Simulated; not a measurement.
# Ti2AlC: a trial structure relaxed, part 2 of 3

Where does Ti2AlC go from the start given, ScCuS2 type (P3m1, No. 156)?

DFT r2SCAN, scalar-relativistic, plane waves, PAW. The steps go on from the part before.

**3. Rough relaxation on the coarse mesh**

Input file input.yaml:

```yaml
crystal:
  lattice:
    - [3.3926851404, 0.0, 0.0]
    - [-1.6963425701, 2.9381515186, 0.0]
    - [0.0, 0.0, 5.5416388505]
  atoms:
    - { symbol: Ti, position: [0.3333333333, 0.6666666667, 0.776] }
    - { symbol: Ti, position: [0.6666666667, 0.3333333333, 0.2542] }
    - { symbol: Al, position: [0.3333333333, 0.6666666667, 0.4126] }
    - { symbol: C, position: [0.0, 0.0, 0.0] }
basis:
  ecutwfc: 500
kpoints:
  mp_grid: { grid: [6, 6, 4] }
hamiltonian:
  xc: r2scan
scf:
  occupations: { method: gaussian, width: 0.1 }
  lower_state_search: "off"
output:
  forces: true
  stress: true
  eigenvalues: true
relax:
  adjacent_minimum: "off"
  f_tol: 0.04
  max_steps: 70
  cell: { stress_tol: 0.4 }
```

Run with:

```console
$ dft run input.yaml --threads 1 --pin off --max-ram 2560MiB --backend cpu --events-out ev --progress --plain --runs-dir out
```

The program printed:

```text
Warning: RAYON_NUM_THREADS=1 ignored (pool sized by the plan → 1); use --threads N
Engine: dft, x86_64-unknown-linux-gnu
Pseudopotentials: kind: paw
Pseudopotential: Ti, paw, valence charge 12, recommended cutoff 500 eV (meta_gga), Ti.paw
Pseudopotential: Al, paw, valence charge 3, recommended cutoff 500 eV (meta_gga), Al.paw
Pseudopotential: C, paw, valence charge 4, recommended cutoff 500 eV (meta_gga), C.paw
Functional definition: r2SCAN
  parameter k0 = 0.174
  parameter k1 = 0.065
  parameter a1 = 4.9479
  exchange = r2scan_x(k0 = k0, k1 = k1, a1 = a1)
  correlation = r2scan_c
Crystal: 4 atoms, lattice volume = 55.240 Å³
Basis set: ecut = 500 eV, 1389 PW (Γ), exchange–correlation on 100×100×180 points (64 copies of the dense FFT grid, shifted against one another)
Bands: 20, of which v1, the nominal top of the filled ones, is band 16 counted from 1 (15 counted from 0)
Symmetry: 6 space group operations
Space group: P3m1 (ITA 156), of the structure as read, at distance tolerance 3.8e-5 Å
k-points: 24 of 144 (time reversal used)
Non-local potential: Ti, projectors of the file, l = 0: 3, l = 1: 2, l = 2: 3, l = 3: 1
Non-local potential: Al, projectors of the file, l = 0: 2, l = 1: 2, l = 2: 1
Non-local potential: C, projectors of the file, l = 0: 2, l = 1: 2, l = 2: 1
PAW form: soft (Blöchl's): semilocal exchange-correlation on the pseudo side does not see the compensation charge
PAW frozen core: Ti, regenerated for the run's functional (the file was generated under x = pbe(κ = 0.804, μ = 0.2195149727645171), c = pbe(β = 0.06672455060314922))
PAW frozen core: Al, regenerated for the run's functional (the file was generated under x = pbe(κ = 0.804, μ = 0.2195149727645171), c = pbe(β = 0.06672455060314922))
PAW frozen core: C, regenerated for the run's functional (the file was generated under x = pbe(κ = 0.804, μ = 0.2195149727645171), c = pbe(β = 0.06672455060314922))
PAW one-centre angular grid: Ti, 590 points (default); XC on 160 Gauss nodes
PAW one-centre angular grid: Al, 302 points (default); XC on 160 Gauss nodes
PAW one-centre angular grid: C, 302 points (default); XC on 239 of its mesh's 2573 points in the sphere
Initial density: superposition of atomic densities (neutral atoms: chi_scale 0, normalization atom), corrected by the library's trained network
Initial wavefunctions: pseudopotential atomic-orbital guess
Functional: x = r2scan, c = r2scan; τ floored in thin density (d = 2e-4 eV/Å³)
SCF iter   1: F=-5794.701221 eV  HF=-5794.680185 eV  |F-HF|=2.10e-2  |Δ(HF+E_count)|=         —  Δρ=1.39e-2  dr2=1.43e-1  dr2_τ=1.03e-1  ethr=1.77e-3  ⟨swp⟩=5.1  Hψ=2222  notcnv=0
preconditioner: auto → Kerker (q_TF=auto, 2.478 Å⁻¹)  [metal: Δε(μ)=0.039 eV  Ē_g=5.207 eV  σ=0.100 eV  W_gap=0.22  n_scr=22 (ndim 8)  ℏωp=19.3 eV  f_vac=0.000  D(μ)=2.74/eV (n_scr^D=22)]
SCF iter   2: F=-5794.721548 eV  HF=-5794.804207 eV  |F-HF|=8.27e-2  |Δ(HF+E_count)|=   1.24e-1  Δρ=1.08e-2  dr2=1.06e-1  dr2_τ=4.70e-3  ethr=4.61e-4  ⟨swp⟩=2.0  Hψ=1031  notcnv=0  defer=1
SCF iter   3: F=-5794.767061 eV  HF=-5794.802769 eV  |F-HF|=3.57e-2  |Δ(HF+E_count)|=   1.44e-3  Δρ=7.59e-3  dr2=4.78e-2  dr2_τ=2.01e-3  ethr=3.42e-4  ⟨swp⟩=2.2  Hψ=751  notcnv=0  defer=1
SCF iter   4: F=-5794.799624 eV  HF=-5794.800665 eV  |F-HF|=1.04e-3  |Δ(HF+E_count)|=   2.10e-3  Δρ=1.58e-3  dr2=1.96e-3  dr2_τ=1.39e-4  ethr=1.54e-4  ⟨swp⟩=2.0  Hψ=799  notcnv=0  defer=1
SCF iter   5: F=-5794.800703 eV  HF=-5794.800703 eV  |F-HF|=1.20e-7  |Δ(HF+E_count)|=   3.77e-5  Δρ=6.59e-4  dr2=2.44e-4  dr2_τ=1.03e-5  ethr=6.32e-6  ⟨swp⟩=1.7  Hψ=671  notcnv=0  defer=1
SCF iter   6: F=-5794.800757 eV  HF=-5794.800751 eV  |F-HF|=5.74e-6  |Δ(HF+E_count)|=   4.86e-5  Δρ=1.41e-4  dr2=1.39e-5  dr2_τ=5.68e-7  ethr=7.88e-7  ⟨swp⟩=2.0  Hψ=732  notcnv=0  defer=1
SCF iter   7: F=-5794.800763 eV  HF=-5794.800762 eV  |F-HF|=1.01e-6  |Δ(HF+E_count)|=   1.09e-5  Δρ=5.10e-5  dr2=2.33e-6  dr2_τ=4.97e-8  ethr=4.48e-8  ⟨swp⟩=2.0  Hψ=654  notcnv=0  defer=1
SCF iter   8: F=-5794.800764 eV  HF=-5794.800764 eV  |F-HF|=1.07e-7  |Δ(HF+E_count)|=   1.61e-6  Δρ=1.67e-5  dr2=1.92e-7  dr2_τ=5.78e-9  ethr=7.53e-9  ⟨swp⟩=2.0  Hψ=661  notcnv=0  defer=1
SCF iter   9: F=-5794.800764 eV  HF=-5794.800764 eV  |F-HF|=1.98e-9  |Δ(HF+E_count)|=   1.87e-7  Δρ=4.83e-6  dr2=1.55e-8  dr2_τ=6.18e-10  ethr=3.23e-10  ⟨swp⟩=4.4  Hψ=1571  notcnv=0
SCF 1 converged in 9 iterations: F = -5794.800764 eV  dr2 = 1.55e-8
relax step   1: F+E_penalty+E_count = -5794.80076410 eV  Δ(F+E_penalty+E_count) = +0.000e0 eV  max|allowed force component| = 1.022e1 eV/Å  Δτ_max = 0.0000 Å  P = +19.307 GPa  Ω = 55.240 Å³  (9 SCF iters, dr2 threshold 1.00e-7 eV, accepted)
Crystal: 4 atoms, lattice volume = 56.189 Å³
Initial density: handed on by an earlier stage of this run
Initial wavefunctions: those handed on with the density
SCF iter   1: F=-5796.121731 eV  HF=-5797.169289 eV  |F-HF|=1.05e0  |Δ(HF+E_count)|=         —  Δρ=3.69e-2  dr2=2.20e0  dr2_τ=4.31e0  ethr=3.10e-3  ⟨swp⟩=6.7  Hψ=2736  notcnv=0
preconditioner: auto → Kerker (q_TF=auto, 2.471 Å⁻¹)  [metal: Δε(μ)=0.053 eV  Ē_g=5.623 eV  σ=0.100 eV  W_gap=0.28  n_scr=22 (ndim 8)  ℏωp=19.2 eV  f_vac=0.000  D(μ)=2.76/eV (n_scr^D=22)]
SCF iter   2: F=-5797.242562 eV  HF=-5797.789293 eV  |F-HF|=5.47e-1  |Δ(HF+E_count)|=   6.20e-1  Δρ=1.92e-2  dr2=6.46e-1  dr2_τ=1.99e-2  ethr=3.10e-3  ⟨swp⟩=3.0  Hψ=1212  notcnv=0  defer=2
SCF iter   3: F=-5796.899055 eV  HF=-5797.771300 eV  |F-HF|=8.72e-1  |Δ(HF+E_count)|=   1.80e-2  Δρ=2.64e-2  dr2=9.44e-1  dr2_τ=3.48e-2  ethr=2.08e-3  ⟨swp⟩=2.8  Hψ=910  notcnv=0
SCF iter   4: F=-5797.671011 eV  HF=-5797.704570 eV  |F-HF|=3.36e-2  |Δ(HF+E_count)|=   6.67e-2  Δρ=5.71e-3  dr2=4.86e-2  dr2_τ=6.54e-4  ethr=2.08e-3  ⟨swp⟩=2.1  Hψ=906  notcnv=0
SCF iter   5: F=-5797.694541 eV  HF=-5797.694763 eV  |F-HF|=2.22e-4  |Δ(HF+E_count)|=   9.81e-3  Δρ=1.96e-3  dr2=2.35e-3  dr2_τ=2.19e-4  ethr=1.57e-4  ⟨swp⟩=2.0  Hψ=809  notcnv=0
SCF iter   6: F=-5797.694916 eV  HF=-5797.695030 eV  |F-HF|=1.14e-4  |Δ(HF+E_count)|=   2.67e-4  Δρ=1.00e-3  dr2=7.42e-4  dr2_τ=4.49e-5  ethr=7.59e-6  ⟨swp⟩=2.0  Hψ=752  notcnv=0
SCF iter   7: F=-5797.695094 eV  HF=-5797.695164 eV  |F-HF|=6.92e-5  |Δ(HF+E_count)|=   1.34e-4  Δρ=5.56e-4  dr2=2.36e-4  dr2_τ=1.06e-5  ethr=2.39e-6  ⟨swp⟩=2.0  Hψ=735  notcnv=0
SCF iter   8: F=-5797.695184 eV  HF=-5797.695193 eV  |F-HF|=9.63e-6  |Δ(HF+E_count)|=   2.97e-5  Δρ=1.66e-4  dr2=2.91e-5  dr2_τ=7.84e-7  ethr=7.62e-7  ⟨swp⟩=2.0  Hψ=651  notcnv=0
SCF iter   9: F=-5797.695199 eV  HF=-5797.695200 eV  |F-HF|=8.53e-7  |Δ(HF+E_count)|=   6.13e-6  Δρ=5.56e-5  dr2=2.81e-6  dr2_τ=9.05e-8  ethr=9.38e-8  ⟨swp⟩=2.0  Hψ=637  notcnv=0
SCF iter  10: F=-5797.695200 eV  HF=-5797.695200 eV  |F-HF|=8.65e-8  |Δ(HF+E_count)|=   8.38e-7  Δρ=1.53e-5  dr2=2.52e-7  dr2_τ=6.35e-9  ethr=1.29e-9  ⟨swp⟩=3.5  Hψ=1854  notcnv=0
SCF 2 converged in 10 iterations: F = -5797.695200 eV  dr2 = 2.52e-7
relax step   2: F+E_penalty+E_count = -5797.69520025 eV  Δ(F+E_penalty+E_count) = -2.894e0 eV  max|allowed force component| = 6.282e0 eV/Å  Δτ_max = 0.1949 Å  P = +11.759 GPa  Ω = 56.189 Å³  energy of the carried Pulay correction = -4.002e-4 eV  (10 SCF iters, dr2 threshold 4.00e-7 eV, accepted)
Crystal: 4 atoms, lattice volume = 56.885 Å³
Basis set: ecut = 500 eV, 1449 PW (Γ), exchange–correlation on 100×100×180 points (64 copies of the dense FFT grid, shifted against one another)
SCF iter   1: F=-5797.690824 eV  HF=-5799.080638 eV  |F-HF|=1.39e0  |Δ(HF+E_count)|=         —  Δρ=3.77e-2  dr2=2.59e0  dr2_τ=3.68e0  ethr=3.10e-3  ⟨swp⟩=7.1  Hψ=2603  notcnv=0
preconditioner: auto → Kerker (q_TF=auto, 2.466 Å⁻¹)  [metal: Δε(μ)=0.053 eV  Ē_g=5.636 eV  σ=0.100 eV  W_gap=0.29  n_scr=22 (ndim 8)  ℏωp=19.1 eV  f_vac=0.000  D(μ)=2.99/eV (n_scr^D=34)]
SCF iter   2: F=-5799.121436 eV  HF=-5799.791314 eV  |F-HF|=6.70e-1  |Δ(HF+E_count)|=   7.11e-1  Δρ=2.35e-2  dr2=7.74e-1  dr2_τ=3.15e-2  ethr=3.10e-3  ⟨swp⟩=3.0  Hψ=1232  notcnv=0
SCF iter   3: F=-5799.349689 eV  HF=-5799.748375 eV  |F-HF|=3.99e-1  |Δ(HF+E_count)|=   4.29e-2  Δρ=1.78e-2  dr2=4.51e-1  dr2_τ=1.98e-2  ethr=2.50e-3  ⟨swp⟩=2.2  Hψ=856  notcnv=0
SCF iter   4: F=-5799.691245 eV  HF=-5799.708585 eV  |F-HF|=1.73e-2  |Δ(HF+E_count)|=   3.98e-2  Δρ=5.42e-3  dr2=3.05e-2  dr2_τ=5.71e-4  ethr=1.45e-3  ⟨swp⟩=2.1  Hψ=779  notcnv=0
SCF iter   5: F=-5799.703103 eV  HF=-5799.705735 eV  |F-HF|=2.63e-3  |Δ(HF+E_count)|=   2.85e-3  Δρ=3.23e-3  dr2=5.62e-3  dr2_τ=8.19e-4  ethr=9.85e-5  ⟨swp⟩=1.9  Hψ=849  notcnv=0
SCF iter   6: F=-5799.704979 eV  HF=-5799.705335 eV  |F-HF|=3.56e-4  |Δ(HF+E_count)|=   4.00e-4  Δρ=1.30e-3  dr2=1.24e-3  dr2_τ=3.47e-5  ethr=1.81e-5  ⟨swp⟩=2.5  Hψ=839  notcnv=0
SCF iter   7: F=-5799.705478 eV  HF=-5799.705479 eV  |F-HF|=1.10e-6  |Δ(HF+E_count)|=   1.45e-4  Δρ=4.65e-4  dr2=1.68e-4  dr2_τ=4.05e-6  ethr=3.99e-6  ⟨swp⟩=2.0  Hψ=643  notcnv=0
SCF iter   8: F=-5799.705513 eV  HF=-5799.705524 eV  |F-HF|=1.11e-5  |Δ(HF+E_count)|=   4.51e-5  Δρ=1.36e-4  dr2=2.56e-5  dr2_τ=4.28e-7  ethr=5.41e-7  ⟨swp⟩=2.0  Hψ=652  notcnv=0
SCF iter   9: F=-5799.705522 eV  HF=-5799.705528 eV  |F-HF|=5.85e-6  |Δ(HF+E_count)|=   3.93e-6  Δρ=7.35e-5  dr2=7.65e-6  dr2_τ=1.76e-7  ethr=8.24e-8  ⟨swp⟩=2.0  Hψ=634  notcnv=0
SCF iter  10: F=-5799.705528 eV  HF=-5799.705528 eV  |F-HF|=1.30e-7  |Δ(HF+E_count)|=   1.06e-7  Δρ=1.36e-5  dr2=2.43e-7  dr2_τ=5.79e-9  ethr=1.29e-9  ⟨swp⟩=3.6  Hψ=1930  notcnv=0
SCF 3 converged in 10 iterations: F = -5799.705528 eV  dr2 = 2.43e-7
relax step   3: F+E_penalty+E_count = -5799.70552818 eV  Δ(F+E_penalty+E_count) = -2.010e0 eV  max|allowed force component| = 3.113e0 eV/Å  Δτ_max = 0.1948 Å  P = +10.236 GPa  Ω = 56.885 Å³  energy of the carried Pulay correction = -6.893e-4 eV  (10 SCF iters, dr2 threshold 4.00e-7 eV, accepted)
[... from here on, the SCF cycles and remarks between the steps are left out ...]
relax step   4: F+E_penalty+E_count = -5800.84593988 eV  Δ(F+E_penalty+E_count) = -1.140e0 eV  max|allowed force component| = 1.206e0 eV/Å  Δτ_max = 0.1209 Å  P = +9.042 GPa  Ω = 58.207 Å³  energy of the carried Pulay correction = -1.229e-3 eV  (9 SCF iters, dr2 threshold 4.00e-7 eV, accepted)
relax step   5: F+E_penalty+E_count = -5801.53471253 eV  Δ(F+E_penalty+E_count) = -6.888e-1 eV  max|allowed force component| = 1.786e0 eV/Å  Δτ_max = 0.0434 Å  P = +10.227 GPa  Ω = 57.960 Å³  energy of the carried Pulay correction = -1.129e-3 eV  (9 SCF iters, dr2 threshold 4.00e-7 eV, accepted)
relax step   6: F+E_penalty+E_count = -5802.10970272 eV  Δ(F+E_penalty+E_count) = -5.750e-1 eV  max|allowed force component| = 7.004e-1 eV/Å  Δτ_max = 0.0449 Å  P = +3.044 GPa  Ω = 59.576 Å³  energy of the carried Pulay correction = -1.774e-3 eV  (10 SCF iters, dr2 threshold 4.00e-7 eV, accepted)
relax step   7: F+E_penalty+E_count = -5802.55860741 eV  Δ(F+E_penalty+E_count) = -4.489e-1 eV  max|allowed force component| = 2.238e-1 eV/Å  Δτ_max = 0.0476 Å  P = +3.032 GPa  Ω = 58.647 Å³  energy of the carried Pulay correction = -1.406e-3 eV  (9 SCF iters, dr2 threshold 4.00e-7 eV, accepted)
relax step   8: F+E_penalty+E_count = -5802.74002141 eV  Δ(F+E_penalty+E_count) = -1.814e-1 eV  max|allowed force component| = 2.919e-1 eV/Å  Δτ_max = 0.0232 Å  P = +1.362 GPa  Ω = 58.490 Å³  energy of the carried Pulay correction = -1.343e-3 eV  (9 SCF iters, dr2 threshold 4.00e-7 eV, accepted)
relax step   9: F+E_penalty+E_count = -5802.75795565 eV  Δ(F+E_penalty+E_count) = -1.793e-2 eV  max|allowed force component| = 9.965e-2 eV/Å  Δτ_max = 0.0073 Å  P = +0.650 GPa  Ω = 58.744 Å³  energy of the carried Pulay correction = -1.444e-3 eV  (8 SCF iters, dr2 threshold 4.00e-7 eV, accepted)
relax step  10: F+E_penalty+E_count = -5802.75905224 eV  Δ(F+E_penalty+E_count) = -1.097e-3 eV  max|allowed force component| = 5.107e-2 eV/Å  Δτ_max = 0.0058 Å  P = -0.438 GPa  Ω = 59.205 Å³  energy of the carried Pulay correction = -1.628e-3 eV  (7 SCF iters, dr2 threshold 4.00e-7 eV, accepted)
relax step  11: F+E_penalty+E_count = -5802.75937352 eV  Δ(F+E_penalty+E_count) = -3.213e-4 eV  max|allowed force component| = 4.001e-3 eV/Å  Δτ_max = 0.0012 Å  P = -0.003 GPa  Ω = 59.051 Å³  energy of the carried Pulay correction = -1.567e-3 eV  (6 SCF iters, dr2 threshold 4.00e-7 eV, accepted)
relax step  12: F+E_penalty+E_count = -5802.79173423 eV  Δ(F+E_penalty+E_count) = -3.236e-2 eV  max|allowed force component| = 1.004e-2 eV/Å  Δτ_max = 0.0000 Å  P = +0.709 GPa  Ω = 59.051 Å³  stress off target by 1.97e0 GPa  SCF on the basis re-selected at this cell (its energy is not comparable with the rows above)  (8 SCF iters)
relax step  13: F+E_penalty+E_count = -5802.79415192 eV  Δ(F+E_penalty+E_count) = -2.418e-3 eV  max|allowed force component| = 4.980e-3 eV/Å  Δτ_max = 0.0025 Å  P = +0.089 GPa  Ω = 59.308 Å³  energy of the carried Pulay correction = -9.861e-5 eV  (8 SCF iters, dr2 threshold 4.00e-7 eV, accepted)
iter 1 solved again at ethr=2.84e-8 eV; its pass at ethr=3.10e-3 eV (dr2=8.81e-6 eV) is discarded
SCF iter   1: F=-5802.794251 eV  HF=-5802.794249 eV  |F-HF|=1.93e-6  |Δ(HF+E_count)|=         —  Δρ=2.61e-5  dr2=6.67e-8  dr2_τ=1.38e-7  ethr=2.84e-8  ⟨swp⟩=3.4  Hψ=3565  notcnv=0
preconditioner: auto → none  [insulator: Δε(μ)=0.098 eV  Ē_g=5.709 eV  σ=0.100 eV  W_gap=0.51  n_scr=10 (ndim 8)  ℏωp=18.7 eV  f_vac=0.000  D(μ)=3.35/eV (n_scr^D=36)  ε∞_Penn≈11.7]
SCF iter   2: F=-5802.794250 eV  HF=-5802.794249 eV  |F-HF|=4.92e-7  |Δ(HF+E_count)|=   5.63e-7  Δρ=1.34e-5  dr2=3.30e-8  dr2_τ=2.08e-8  ethr=2.15e-10  ⟨swp⟩=2.0  Hψ=661  notcnv=0
SCF iter   3: F=-5802.794249 eV  HF=-5802.794250 eV  |F-HF|=9.69e-8  |Δ(HF+E_count)|=   3.92e-7  Δρ=1.22e-5  dr2=2.60e-7  dr2_τ=9.36e-9  ethr=1.06e-10  ⟨swp⟩=3.0  Hψ=828  notcnv=0  recentre
SCF iter   4: F=-5802.794250 eV  HF=-5802.794250 eV  |F-HF|=6.61e-8  |Δ(HF+E_count)|=   5.44e-8  Δρ=9.03e-6  dr2=1.52e-7  dr2_τ=5.43e-9  ethr=1.06e-10  ⟨swp⟩=2.0  Hψ=640  notcnv=0
SCF iter   5: F=-5802.794250 eV  HF=-5802.794250 eV  |F-HF|=1.21e-9  |Δ(HF+E_count)|=   4.75e-8  Δρ=4.04e-6  dr2=2.65e-8  dr2_τ=1.21e-9  ethr=1.06e-10  ⟨swp⟩=2.0  Hψ=620  notcnv=0
SCF iter   6: F=-5802.794250 eV  HF=-5802.794250 eV  |F-HF|=4.33e-9  |Δ(HF+E_count)|=   1.71e-8  Δρ=1.80e-6  dr2=1.01e-9  dr2_τ=2.01e-10  ethr=8.26e-12  ⟨swp⟩=3.0  Hψ=1569  notcnv=0
SCF 14 converged in 6 iterations: F = -5802.794250 eV  dr2 = 1.01e-9
relax step  14: F+E_penalty+E_count = -5802.79424966 eV  Δ(F+E_penalty+E_count) = -9.774e-5 eV  max|allowed force component| = 4.879e-3 eV/Å  Δτ_max = 0.0000 Å  P = +0.089 GPa  Ω = 59.308 Å³  stress off target by 2.68e-1 GPa  SCF on the basis re-selected at this cell (its energy is not comparable with the rows above)  (6 SCF iters)
basis re-selected at this cell: Δ(F+E_penalty+E_count) = -9.774e-5 eV, ΔP = +0.000 GPa vs the last step (what re-selecting the basis moved, of the pressure what is left beyond the Pulay correction that the steps carried, after the strain that the cell walked since its last selection, with what the two solves' SCF thresholds leave and, on support functions, any second-order correction that the steps lacked; it is no measure of the basis error at this ecutwfc). This SCF's stress stands 2.68e-1 GPa from its target on what of the cell is left free (relax.cell.stress_tol is 4.00e-1 GPa) and its largest allowed force component is 4.88e-3 eV/Å (relax.f_tol is 4.00e-2 eV/Å): within both
SCF converged after 6 iterations
Free energy (F): -5802.794250 eV
Harris-Foulkes:  -5802.794250 eV  (|F-HF|=4.33e-9)
Internal energy: -5802.777483 eV  (E = F + TS)
E sigma→0 (E₀):  -5802.785867 eV
Entropy (-TS):   -0.016766 eV (-4.192 meV/atom)
Fermi energy:    10.947282 eV
--- Per-component energies (eV) ---
  E_band       = -373.419008
  E_kinetic    = 658.910101
  E_local      = -3196.289464  (includes V_loc(G=0)·N_el)
  E_nonlocal   = 49.035931
  E_hartree    = 1412.441128
  E_xc         = -271.176683
  E_vxc        = -363.872181  (∫ρ·V_xc dr)
  E_paw        = -2686.598042  (= ΣΔE_a)
  E_vpaw       = -369.046913  (= ΣTr[D̂ρ^β])
  E_aug_tail   = 0.000187  (compensation charges beyond the density's cutoff)
  E_vtau       = 22.960649  (kinetic-family band-sum trace: ∫τ·v_τ [+ j·A + Jᵃ·Aᵃ] dr)
  E_ewald      = -1768.508845
  E_core_change = -0.591796  (= ΣΔE_core)
  E_smearing   = -0.016766  (= −TS)
  E_closure    = 0.000000  (closes the sum)
  Σ components = -5802.794250   (vs F -5802.794250, Δ=0.00e0)
--- Forces (eV/Å), atoms counted from 1 ---
  atom   1  Ti    -0.00000000     0.00000000    -0.00223922
  atom   2  Ti     0.00000000     0.00000000     0.00487464
  atom   3  Al    -0.00000000    -0.00000000    -0.00338893
  atom   4  C      0.00000000     0.00000000     0.00073659
  max |Σ_I F_I| component: 1.69e-5 eV/Å
--- Stress (GPa, compression-positive) ---
       -0.000176      -0.000000      -0.000000
       -0.000000      -0.000176       0.000000
       -0.000000       0.000000       0.268092
  P = ⅓ Tr σ = 0.0892 GPa (0.892 kbar)
--- Band table (eV; the first three rows and the last of 24) ---
  k-point 0: bands = ["-48.3622", "-48.2280", "-23.8240", "-23.3932", "-23.3931", "-23.3931", "-23.2277", "-23.2277", "-1.4011", "2.8385", "5.0570", "7.9997", "7.9997", "8.5019", "11.2920", "11.6389", "11.6389", "12.6096", "12.6096", "13.5577"]
  k-point 1: bands = ["-48.3622", "-48.2280", "-23.8236", "-23.3936", "-23.3931", "-23.3931", "-23.2277", "-23.2277", "-1.3828", "2.6695", "5.3902", "7.9993", "7.9993", "8.2258", "11.3217", "11.6355", "11.6355", "12.6176", "12.6176", "13.5609"]
  k-point 2: bands = ["-48.3622", "-48.2280", "-23.8232", "-23.3940", "-23.3931", "-23.3931", "-23.2277", "-23.2277", "-1.3639", "2.5251", "5.7494", "7.9057", "7.9989", "7.9989", "11.3470", "11.6321", "11.6321", "12.6257", "12.6257", "13.5641"]
  k-point 23: bands = ["-48.2931", "-48.1885", "-23.7169", "-23.7097", "-23.6624", "-23.4568", "-23.4172", "-23.3736", "0.1490", "6.4832", "6.6613", "7.6666", "8.8098", "9.5377", "9.5550", "10.7012", "10.8150", "10.9098", "13.6607", "13.8688"]
--- Relaxed structure (12 steps of the walk, 12 accepted, 2 SCFs on fresh bases) ---
  F+E_penalty+E_count = -5802.79424966 eV   max|allowed force component| = 4.879e-3 eV/Å   (the final SCF, on the basis selected at the relaxed cell)
  cell:  # Å, volume = 59.3083 Å³
    - [3.067370573428638, -5.219907754038901e-11, 3.930380288108207e-18]
    - [-1.5336852866691133, 2.6564208394361404, 1.8871156380418312e-17]
    - [6.419914375439507e-18, 3.929937127838717e-17, 7.278672611952726]
  atoms:
    - { symbol: Ti, position: [0.33333333333333337, 0.6666666666666667, 0.8399850262185438] }
    - { symbol: Ti, position: [0.6666666666666667, 0.33333333333333337, 0.1491496737190836] }
    - { symbol: Al, position: [0.33333333333333337, 0.6666666666666667, 0.4649785739847835] }
    - { symbol: C, position: [-1.9187584537421894e-17, -2.381351380886094e-17, -0.01131327392241075] }
```

Wall time 1.8 min (1 thread of Intel Xeon Platinum 8488C (Sapphire Rapids), shared host); peak memory 0.55 GiB.

The steps of the relaxation:

| step | E - E(step 1) (eV/cell) | largest force component (eV/Å) | pressure (GPa) | volume (Å³) |
| --- | --- | --- | --- | --- |
| 1 | 0.0000 | 10.2158 | 19.31 | 55.24 |
| 2 | -2.8944 | 6.2821 | 11.76 | 56.19 |
| 3 | -4.9048 | 3.1126 | 10.24 | 56.89 |
| 4 | -6.0452 | 1.2059 | 9.04 | 58.21 |
| 5 | -6.7339 | 1.7856 | 10.23 | 57.96 |
| 6 | -7.3089 | 0.7004 | 3.04 | 59.58 |
| 7 | -7.7578 | 0.2238 | 3.03 | 58.65 |
| 8 | -7.9393 | 0.2919 | 1.36 | 58.49 |
| 9 | -7.9572 | 0.0997 | 0.65 | 58.74 |
| 10 | -7.9583 | 0.0511 | -0.44 | 59.21 |
| 11 | -7.9586 | 0.0040 | 0.00 | 59.05 |
| 12 | -7.9910 | 0.0100 | 0.71 | 59.05 |
| 13 | -7.9934 | 0.0050 | 0.09 | 59.31 |
| 14 | -7.9935 | 0.0049 | 0.09 | 59.31 |

Step 1 is the start. Steps 12, 14 each repeat the geometry before them on a plane-wave basis chosen anew, so the energy can jump there without any move.

|  | before | after | change |
| --- | --- | --- | --- |
| a (Å) | 3.393 | 3.067 | -9.6 % |
| b (Å) | 3.393 | 3.067 | -9.6 % |
| c (Å) | 5.542 | 7.279 | +31.3 % |
| volume (Å³/atom) | 13.81 | 14.83 | +7.4 % |
| shortest distance (Å) | 2.014 | 2.076 | +3.1 % |
| space group (0.01 Å) | P3m1 | P3m1 | same |

The run keeps the 6 symmetry operations of the start, so it could not have lowered the symmetry.

(Continued in part 3 of 3.)
